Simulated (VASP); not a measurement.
Runs of VASP 6.6.1 on Mg. Symmetry: Im-3m, No. 229, cubic system. Conventional cell: a = 3.584 Å, b = 3.584 Å, c = 3.584 Å, α = 90.00°, β = 90.00°, γ = 90.00°. Around Mg (site symmetry m-3m) lie 8 Mg at 3.10 Å. This isn't the form of Mg at room conditions, which is hcp.

| task | level | cell | cutoff (eV) | gap on the mesh (eV) | pressure (GPa) |
| --- | --- | --- | --- | --- | --- |
| electric field gradients | r2SCAN | as given | 520 | none | -1.0 |
| single point | r2SCAN | as given | 520 | none | -1.0 |
| relaxation of cell and atoms | PBE | relaxed from: cell and atoms relaxed from a first guess | 600 | none | 0.0 |
| single point | PBEsol | as given | 520 | none | (a) |
| single point | PBE | cell and atoms relaxed from a first guess | 520 | none | -0.1 |

Alike in all rows: potentials or basis VASP PAW PBE potentials, release 64 (Mg); no spin polarisation; k mesh 13 × 13 × 13; smearing fermi-dirac 0.05 eV.

Fill in the values left out.

(a) -0.7.

Caveats: the PAW data sets were made with another functional, which shifts forces and pressure a little (some runs).

A gap of «none» marks a metal or a gap under the smearing width.

Timing: 5 timed runs behind this took 6.1 to 37 s of wall time each (median 10 s), on one MPI rank of AMD EPYC 9R45 (Zen 5). For example: PBE single point, 6.1 s; PBEsol single point, 6.4 s; PBE cell relaxation, 10 s; r2SCAN single point, 26 s. This isn't a like-for-like benchmark. The hosts were shared with other jobs, which can slow a run.
